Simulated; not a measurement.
Computed with DFT PBE, scalar-relativistic, plane waves, PAW. All cells share a 420 eV cutoff and Γ-centred k meshes spaced at most about 0.3 Å⁻¹ (about 0.25 or finer for metals, 2π included). No spin polarisation.

All energies are static (0 K, no zero-point motion).

Compare these two cells of CdIn2O2, each relaxed at this level.

A. Space group P-6m2 (No. 187), hexagonal, a = 3.591 Å, c = 9.568 Å. Cd is surrounded by 3 O at 2.07 Å; In is surrounded by 3 O at 2.58 Å; around O on its first site lie 6 In at 2.58 Å; around O on its second site lie 3 Cd at 2.07 Å.

B. Space group P4/mmm (No. 123), tetragonal, a = 3.213 Å, c = 10.492 Å. Cd has 4 O at 2.27 Å; In has 1 O at 1.99 Å; O on its first site is surrounded by 2 In at 1.99 Å; around O on its second site lie 4 Cd at 2.27 Å.

Question: Which would you expect to be lower, and how large is the difference?

Answer: A is lower, by 175 meV/atom. A has space group P-6m2 (No. 187), 21.4 Å³/atom and no gap on its mesh; B has space group P4/mmm (No. 123), 21.7 Å³/atom and no gap. Counting O atoms around Cd and In (those within 1.25 times the shortest such distance or 1.15 times the sum of covalent radii; the shortest distance is added where it is long for a bond), A has Cd 3, In 3 from 2.6 Å and B has Cd 4, In 1. Both come from invented guesses. The lowest form computed isn't among them: it has space group P-3m1 (No. 164), 18.0 Å³/atom and lies 248 meV/atom below the best shown.

Weakly bound directions are ill-defined at this level, which has no dispersion term (P-6m2, P4/mmm), and this can change margins and order among such cells. Cells relaxed within their symmetry can be saddle points. Some candidate types were left out of the draw beforehand, so a known form may be missing.
